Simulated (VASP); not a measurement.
# AlNi₃, optical spectrum of independent particles: which settings are enough?

AlNi₃, Fm-3m (no. 225), 4 atoms in the cell. PBE, spin-orbit coupling, independent-particle dielectric function; PAW potentials Ni, Al (PBE set). VASP 6.6.1.

Wanted: intraband plasma frequency within 5 %; spectrum broadened by 0.3 eV (imaginary part of ε) within 12 %.

POSCAR:
```
AlNi3
1.0
    0.0000000000      2.8018887551      2.8018887551
    2.8018887551      0.0000000000      2.8018887551
    2.8018887551      2.8018887551      0.0000000000
Ni Al
3 1
Direct
    0.7500000000      0.7500000000      0.7500000000
    0.0000000000      0.0000000000      0.0000000000
    0.2500000000      0.2500000000      0.2500000000
    0.5000000000      0.5000000000      0.5000000000
```

## k mesh

| k mesh | Intraband plasma frequency (eV) | Spectrum broadened by 0.3 eV (imaginary part of ε), largest deviation against the largest value | Time (s) |
|---|---|---|---|
| 7 × 7 × 7 | 4.849 | 16 % | 97 |
| 9 × 9 × 9 | 4.642 | 1.5 % | 130 |
| 13 × 13 × 13 (reference) | 4.747 | 0 % | 261 |

Chosen: 9 × 9 × 9, the loosest value from which every tighter one stays within half of the tolerance.

## All choices together

| Input | Intraband plasma frequency (eV) | Spectrum broadened by 0.3 eV (imaginary part of ε), largest deviation against the largest value | Time (s) |
|---|---|---|---|
| chosen settings | 4.642 | 1.5 % | 130 |
| reference settings throughout | 4.747 | 0 % | 261 |

The tolerance is met.

## The input

INCAR.step1:
```
AMIX = 0.2 ; AMIX_MAG = 0.8
BMIX = 1E-4 ; BMIX_MAG = 1E-4
EDIFF = 1E-7 ; ENCUT = 320
GGA_COMPAT = F ; ISMEAR = 0
KPAR = 4 ; LASPH = T
LCHARG = T ; LMAXMIX = 4
LSORBIT = T ; LWAVE = F
MAGMOM = 0 0 1 0 0 1 0 0 1 0 0 0 ; NELM = 150
PREC = Accurate ; SIGMA = 0.1
```

INCAR.step2, as INCAR.step1 but for:
```
- EDIFF = 1E-7
- LCHARG = T
- SIGMA = 0.1
+ CSHIFT = 0.2
+ EDIFF = 1E-6
+ ICHARG = 11
+ LCHARG = F
+ LOPTICS = T
+ NBANDS = 69
+ NEDOS = 3000
+ OMEGAMAX = 30
+ SIGMA = 0.3
```

KPOINTS.step1:
```
k-points
0
Gamma
  8 8 8
```

KPOINTS.step2:
```
Automatic mesh
0
Gamma
  9 9 9
  0 0 0
```

Commands (each step's output is kept before the next begins):
```
cat potpaw_PBE.64/Ni/POTCAR potpaw_PBE.64/Al/POTCAR > POTCAR
cp INCAR.step1 INCAR
cp KPOINTS.step1 KPOINTS
mpirun -np 4 vasp_ncl > vasp.out
cp INCAR.step2 INCAR
cp KPOINTS.step2 KPOINTS
mpirun -np 4 vasp_ncl > vasp.out
```

Limits: Spectra are compared up to 10 eV; the smearing width was kept fixed.

The chosen input took VASP 6.6.1 130 s on 4 cores (Intel Xeon Platinum 8259CL @ 2.50GHz (Skylake/Cascade Lake)), a shared host.
